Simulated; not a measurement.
**Density of states of Rb$_{3}$Sb**

```
Sb Rb
1.0
     0.00000    4.48316    4.48316
     4.48316    0.00000    4.48316
     4.48316    4.48316    0.00000
Sb Rb
1 3
Direct
  0.00000 0.00000 0.00000
  0.50000 0.50000 0.50000
  0.25000 0.25000 0.25000
  0.75000 0.75000 0.75000
```

The structure comes from a relaxation in the same program, started in the D03 type, and has space group Fm-3m. Whether it is a known phase or the ground state wasn't checked.

Spin–orbit coupling is left out, though it moves levels of the heavy atoms by tenths of an eV or more.

All numbers below come from an electronic-structure code, DFT, PBE, all-electron LAPW, scalar-relativistic.

The runs use a Γ-centred 9×9×9 k mesh, Fermi–Dirac smearing of 0.08 eV, basis error target 1 meV/atom, no spin polarisation.

Question: Which of the resolved shells contributes most in the top eV of the valence band?

Answer: Sb 5p, with 77 % of all states there; Rb 5s follows with 16 %.

Question: Tabulate the density of states.

Answer: States per eV and cell, averaged over 0.4 eV, from -12.9 to 3.3 eV, with energies (bin centres) from the valence-band top; empty bins are left out. The partial columns, the largest 3 alone, are projections on Löwdin-orthogonalised atomic shells (those that the program's projection atoms carry: the occupied ones and, for some elements, an empty d or f shell; other empty shells have no column), summed over atoms of an element. Weights on diffuse s and p shells depend on that basis and aren't pure angular character.
| E (eV) | total | Rb 4p | Sb 5p | Rb 5s |
| --- | --- | --- | --- | --- |
| -12.8 | 5.14 | 5.11 | 0.01 | 0.01 |
| -12.4 | 9.86 | 9.76 | 0.01 | 0.08 |
| -11.6 | 30.00 | 29.73 | 0.09 | 0.14 |
| -7.2 | 1.23 | 0.01 | 0.00 | 0.20 |
| -6.8 | 3.77 | 0.06 | 0.00 | 0.22 |
| -0.8 | 4.88 | 0.07 | 2.85 | 1.71 |
| -0.4 | 2.86 | 0.04 | 2.24 | 0.47 |
| 0.0 | 7.25 | 0.07 | 6.54 | 0.19 |
| 0.8 | 0.04 | 0.00 | 0.01 | 0.02 |
| 1.2 | 0.14 | 0.00 | 0.04 | 0.06 |
| 1.6 | 1.00 | 0.02 | 0.14 | 0.69 |
| 2.0 | 3.28 | 0.04 | 0.43 | 2.22 |
| 2.4 | 2.56 | 0.02 | 0.22 | 1.37 |
| 2.8 | 4.54 | 0.02 | 0.28 | 1.88 |
| 3.2 | 5.33 | 0.01 | 0.41 | 1.50 |

Timing: the run behind this (4 atoms in its input) took 22 s of wall time on one thread (processor not recorded). The program was a development build.
